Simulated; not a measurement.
**Orderings of AlGaN₂ on the wurtzite lattice**

These are results of DFT PBE, scalar-relativistic, plane waves, PAW, not measurements. Settings: cutoff 420 eV, Γ-centred meshes spaced at most about 0.3 Å⁻¹ (2π included), Gaussian smearing. No spin polarisation.

All energies are static (0 K, no zero-point motion). Each row is a relaxed arrangement of Al and Ga on shared sites of the wurtzite type. The column n gives the unlike atoms among the 12 nearest shared sites, averaged over those sites; energies count from the lowest row.

```
row      space group             source  atoms  n (of 12)  V (Å³/atom)  gap on mesh (eV)  ΔE (meV/atom)
  1   P3m1 (No. 156)           invented      8       3.00        11.20              2.58            5.1
  2   P3m1 (No. 156)  Materials Project      4       6.00        11.20              2.69              ?
  3  Pmc2_1 (No. 26)           invented      8       8.00        11.20              2.84            1.1
  4  Pna2_1 (No. 33)           invented     16       8.00        11.19              2.86            0.0
```

The cell of row 2:

```
CELL_PARAMETERS angstrom
3.17223 0.00000 0.00000
-1.58612 2.74724 0.00000
0.00000 0.00000 5.14278
ATOMIC_POSITIONS crystal
Al 0.00000 0.00000 0.99985
Ga 0.33333 0.66667 0.50187
N 0.00000 0.00000 0.37090
N 0.33333 0.66667 0.88738
```

Question: Estimate the missing energy, and say where the row ranks.

Answer: 6.3 meV/atom, above row 1, the highest. The count n alone doesn't order these rows. Row 2: Al has 4 N at 1.91–1.92 Å; Ga is surrounded by 4 N at 1.95–1.98 Å; around N on its first site lie 1 Al at 1.91 Å and 3 Ga at 1.95 Å; around N on its second site lie 3 Al at 1.92 Å and 1 Ga at 1.98 Å.

Kohn–Sham gaps at this level usually fall short of measured ones. The best arrangement computed on the zinc blende type lies 10 meV/atom higher than the lowest row. Only small cells were tried; in real samples the shared sites are often disordered. Some structure types and database cells were kept out of the candidates from the start, so a known form may be missing.
